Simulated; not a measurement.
**Gd2SO2 (Ce2O2S type): zero-pressure volume and bulk modulus with BLYP**

An exercise on one series of results from a longer session: the logs are not shown, and one member is left open.

Program: an electronic-structure code. Level of theory: DFT BLYP with U = 6 eV on Gd 4f, scalar-relativistic, plane waves, PAW. These are calculated values, not measurements.

3 further runs of the same task are left out: 1 that didn't finish, 2 set aside as unsound or not needed. Runs told in other sessions of the task aren't counted.

### Starting point

It takes space group P-3m1 (No. 164, trigonal). Conventional cell: a = 3.856 Å, b = 3.856 Å, c = 6.658 Å, α = 90.00°, β = 90.00°, γ = 120.00°. Gd (site symmetry 3m) is surrounded by 4 O at 2.31 to 2.33 Å and 3 S at 2.90 Å. Around O (site symmetry 3m) lie 4 Gd at 2.31 to 2.33 Å. S (site symmetry -3m) is surrounded by 6 Gd at 2.90 Å.

Coordinates:

```cif
data_structure
_symmetry_space_group_name_H-M 'P-3m1'
_symmetry_Int_Tables_number 164
_cell_length_a 3.8559
_cell_length_b 3.8559
_cell_length_c 6.6579
_cell_angle_alpha 90.000
_cell_angle_beta 90.000
_cell_angle_gamma 120.000
_cell_volume 85.73
loop_
_atom_site_label
_atom_site_type_symbol
_atom_site_symmetry_multiplicity
_atom_site_Wyckoff_symbol
_atom_site_fract_x
_atom_site_fract_y
_atom_site_fract_z
_atom_site_occupancy
Gd1 Gd 2 d 0.33333 0.66667 0.28031 1
O1 O 2 d 0.33333 0.66667 0.62994 1
S1 S 1 a 0.00000 0.00000 0.00000 1
```

An earlier run on this cell at PBE+U (U_eff = 6 eV on Gd 4f) gave 2.22 GPa at 17.146 Å³/atom (8×8×4 mesh), mesh gap 3.12 eV, spin moments in the atoms' spheres Gd 6.86, -6.86 μB. The large moments point both ways and cancel.

The first run:

input.yaml reads:

```yaml
crystal:
  lattice:
    - [3.855938694, 0.0, 0.0]
    - [-1.927969347, 3.3393408644, 0.0]
    - [0.0, 0.0, 6.6578553052]
  atoms:
    - { symbol: Gd, position: [0.3333333333, 0.6666666667, 0.2803056639], spin: 7.55 }
    - { symbol: Gd, position: [0.6666666667, 0.3333333333, 0.7196943361], spin: -7.55 }
    - { symbol: O, position: [0.3333333333, 0.6666666667, 0.6299421349] }
    - { symbol: O, position: [0.6666666667, 0.3333333333, 0.3700578649] }
    - { symbol: S, position: [0.0, 0.0, 1.0e-10] }
basis:
  ecutwfc: 420
  ecutrho_ratio: 4
kpoints:
  mp_grid: { grid: [8, 8, 4] }
hamiltonian:
  xc: blyp
  hubbard: { sites: [{ species: Gd, l: f, u_eff: 6.0 }] }
scf:
  occupations: { method: gaussian, width: 0.05 }
  lower_state_search: "off"
output:
  forces: true
  stress: true
  eigenvalues: true
  populations: true
magnetization:
  spin_polarized: true
relax:
  f_tol: 0.02
  max_steps: 40
  cell: { stress_tol: 0.2, fix: [volume] }
checkpoint:
  read: start.run
  write: ck
  compress: false
  write_wavefunctions: false
  write_every: 100000
```

start.run holds the state of a PBE+U run on this cell.

Run with:

```sh
$ dft run input.yaml --threads 8 --pin off --max-ram 12288MiB --backend cpu --events-out ev --progress --plain --runs-dir out
```

Among the steps run: At the given cell; Stepping to 17.917 Å³/atom; Stepping to 18.146 Å³/atom; Volume × 0.98 of the new zero; Volume × 1.02 of the new zero; Volume × 0.96 of the new zero; Volume × 1.04 of the new zero.

One of the session's tables, all rows but one given; the rest of the session is left out.

It belongs to the step «Energy and pressure against volume». 

```
volume (Å³/atom)  energy (meV/atom)  pressure (GPa)
          17.420              10.28            4.69
          17.783               2.50            2.23
          18.146               0.00            0.01
          18.509                  ?               ?
          18.872               8.81           -3.75
```

**Question.** Estimate the row for volume (Å³/atom) = 18.509.

Worked estimate for «energy (meV/atom)». A straight line through the neighbours (18.146, 0.00) and (18.872, 8.81) gives 0.00 + (8.81 − 0.00) × (18.509 − 18.146) / (18.872 − 18.146) = 4.41; a parabola fitted to 3 rows on both sides gives 2.10.

As computed: energy (meV/atom): 2.28; pressure (GPa): -1.98. In «energy (meV/atom)» the line misses by +2.13 and the parabola by -0.18.

Wall-clock times with 5 atoms in the input, where recorded: PBE+U fixed-volume relaxation, 25 s; BLYP+U fixed-volume relaxation (7 runs), 17 to 31 s each. They ran on 8 threads of Arm Neoverse V1. The times give a sense of scale, and aren't a controlled comparison. The hosts were shared, so the times are rough. The program was a development build.
